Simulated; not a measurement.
An input:

```yaml
crystal:
  lattice:
    - [-2.0583038733, 2.5132886272, 1.8383112372]
    - [2.5132886272, -2.0583038733, 1.8383112372]
    - [4.0583537357, 4.0583537357, -1.0050058271]
  atoms:
    - { symbol: "Y", position: [0.0416578805, 0.9583421195, 1.0] }
    - { symbol: "Y", position: [0.7083421195, 0.2916578805, 0.5] }
hamiltonian:
  xc: pbesol
  pseudopotentials:
    kind: paw
    paw:
      "Y": "pseudopotentials/Y.paw"
basis:
  ecutwfc: 420
  fft_grid_basis: typed
kpoints:
  mp_grid: { grid: [11, 11, 7], shift: [0, 0, 0] }
magnetization:
  spin_polarized: false
scf:
  occupations: { method: fermi_dirac, width: 0.1 }
  lower_state_search: "off"
output:
  stress: true
  write_density: true
  write_potential: true
  elf: true
  volumetric_format: npy
```

and its output:

```
Warning: the record states the generating functional pbe (its physics header spells it `PBE`), which answers neither for hamiltonian.xc's functional nor for the pbesol family's — results may be inconsistent (PPs are generated against a specific XC)
Engine: dft, x86_64-unknown-linux-gnu
Pseudopotentials: kind: paw
Pseudopotential: Y, paw, valence charge 11, recommended cutoff 420 eV (normal) 
Functional definition: PBEsol
  exchange = pbesol_x
  correlation = pbesol_c
Crystal: 2 atoms, lattice volume = 70.303 Å³
Basis set: ecut = 420 eV, 1387 PW (Γ)
Bands: 15, of which v1, the nominal top of the filled ones, is band 11 counted from 1 (10 counted from 0)
Symmetry: 4 space group operations
Space group: C2/c (ITA 15), of the structure as read, at distance tolerance 4.1e-5 Å
k-points: 234 of 847
Non-local potential: Y, projectors of the file, l = 0: 3, l = 1: 2, l = 2: 2, l = 3: 1
PAW form: soft (Blöchl's): semilocal exchange-correlation on the pseudo side does not see the compensation charge
PAW frozen core: Y, regenerated for the run's functional, and the local potential with it (the file was generated under x = pbe(κ = 0.804, μ = 0.2195149727645171), c = pbe(β = 0.06672455060314922))
PAW one-centre angular grid: Y, 590 points (default); XC on 64 Gauss nodes
Initial density: superposition of atomic densities (neutral atoms: chi_scale 0, normalization atom), corrected by the library's trained network
Initial wavefunctions: pseudopotential atomic-orbital guess
Functional: x = pbesol(κ = 0.804, μ = 0.12345679012345678), c = pbesol(β = 0.046)
SCF iter   1: F=—  HF=-7590.102525 eV  |F-HF|=—  |Δ(HF+E_count)|=         —  Δρ=2.10e-3  dr2=2.26e-3  ethr=1.77e-3  ⟨swp⟩=4.2  Hψ=15192  notcnv=0
SCF iter   2: F=—  HF=-7590.102432 eV  |F-HF|=—  |Δ(HF+E_count)|=   9.22e-5  Δρ=1.15e-3  dr2=6.77e-4  ethr=1.03e-5  ⟨swp⟩=2.1  Hψ=7610  notcnv=0
SCF iter   3: F=—  HF=-7590.102466 eV  |F-HF|=—  |Δ(HF+E_count)|=   3.36e-5  Δρ=2.23e-4  dr2=4.88e-5  ethr=3.08e-6  ⟨swp⟩=1.9  Hψ=4061  notcnv=0
SCF iter   4: F=—  HF=-7590.102454 eV  |F-HF|=—  |Δ(HF+E_count)|=   1.15e-5  Δρ=6.95e-5  dr2=2.71e-6  ethr=2.22e-7  ⟨swp⟩=2.8  Hψ=5956  notcnv=0
iter 5 did not close the SCF: its close was put off for the readings that it lacked (scf_convergence_deferred on its scf_iter line)
SCF iter   5: F=-7590.102454 eV  HF=-7590.102454 eV  |F-HF|=1.28e-8  |Δ(HF+E_count)|=   4.02e-7  Δρ=9.70e-6  dr2=4.76e-8  ethr=1.23e-8  ⟨swp⟩=2.0  Hψ=6135  notcnv=0
SCF iter   6: F=-7590.102454 eV  HF=-7590.102454 eV  |F-HF|=1.01e-9  |Δ(HF+E_count)|=   2.17e-9  Δρ=2.15e-6  dr2=2.53e-9  ethr=2.17e-10  ⟨swp⟩=4.9  Hψ=19507  notcnv=0
SCF 1 converged in 6 iterations: F = -7590.102454 eV  dr2 = 2.53e-9
SCF converged after 6 iterations
Free energy (F): -7590.102454 eV
Harris-Foulkes:  -7590.102454 eV  (|F-HF|=1.01e-9)
Internal energy: -7589.974069 eV  (E = F + TS)
E sigma→0 (E₀):  -7590.038261 eV
Entropy (-TS):   -0.128385 eV (-64.193 meV/atom)
Fermi energy:    8.477389 eV
--- Per-component energies (eV) ---
  E_band       = -263.951743
  E_kinetic    = 605.852088
  E_local      = -1280.738883  (includes V_loc(G=0)·N_el)
  E_nonlocal   = 103.162278
  E_hartree    = 405.128526
  E_xc         = -341.192202
  E_vxc        = -393.342598  (∫ρ·V_xc dr)
  E_paw        = -5546.741558  (= ΣΔE_a)
  E_vpaw       = -109.140317  (= ΣTr[D̂ρ^β])
  E_aug_tail   = 0.000005  (compensation charges beyond the density's cutoff)
  E_ewald      = -1535.741867
  E_core_change = 0.297546  (= ΣΔE_core)
  E_smearing   = -0.128385  (= −TS)
  E_closure    = -0.000000  (closes the sum)
  Σ components = -7590.102454   (vs F -7590.102454, Δ=0.00e0)
--- Stress (GPa, compression-positive) ---
       -4.031207      -0.015104       0.005457
       -0.015104      -4.031207       0.005457
        0.005457       0.005457      -4.015925
  P = ⅓ Tr σ = -4.0261 GPa (-40.261 kbar)
--- Band table (eV; the first three rows and the last of 234) ---
  k-point 0: bands = ["-34.2617", "-34.2053", "-14.4996", "-14.1167", "-14.1167", "-14.0416", "-14.0416", "-14.0132", "3.9238", "6.7271", "9.2173", "10.1515", "10.1522", "10.4633", "10.7124"]
  k-point 1: bands = ["-34.2589", "-34.2081", "-14.4766", "-14.1130", "-14.1130", "-14.0453", "-14.0453", "-14.0385", "4.0489", "6.6102", "9.1325", "10.0784", "10.0791", "10.3418", "10.6055"]
  k-point 2: bands = ["-34.2511", "-34.2160", "-14.4117", "-14.1087", "-14.1027", "-14.1026", "-14.0558", "-14.0558", "4.4101", "6.2239", "9.0755", "9.9946", "9.9952", "10.0195", "10.3724"]
  k-point 233: bands = ["-34.2107", "-34.2062", "-14.4544", "-14.4318", "-14.1607", "-14.1536", "-14.1334", "-14.1203", "6.8099", "7.0277", "8.4652", "8.5842", "9.7008", "9.7397", "10.7682"]
```

Timing: the PBEsol equation of state behind this (2 atoms in its input) needed 7.8 s (wall time) on 2 threads of Intel Xeon Platinum 8259CL (Skylake/Cascade Lake). The host was shared, so the time is rough. The program was a development build.
